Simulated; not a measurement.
Three rocksalt compounds, relaxed with r2SCAN in a plane-wave code. No spin polarisation and no zero-point or thermal motion.

```
compound  a (Å)
    SnTe  6.379
    SrTe  6.706
    LaSb  6.563
```

Problem. What is the misfit strain of a coherent SnTe film on LaSb?

Solution. ε∥ = (a_sub − a_film)/a_film = (6.563 − 6.379)/6.379 = +2.88 %: the film is in tension in the plane. At this size it stays coherent only while very thin.

Problem. By Vegard's law, which share x of SrTe in (SnTe)₁₋ₓ(SrTe)ₓ matches the substrate?

Solution. (1 − x) × 6.379 + x × 6.706 = 6.563 gives x = (6.563 − 6.379)/(6.706 − 6.379) = 0.563.

Time and hardware: 12 timed runs behind this needed 0.84 to 7.8 s of wall time each (median 2.7 s), on 2 to 4 threads of Intel Xeon Platinum 8581C (Emerald Rapids), where recorded. Some shared hosts; development build.
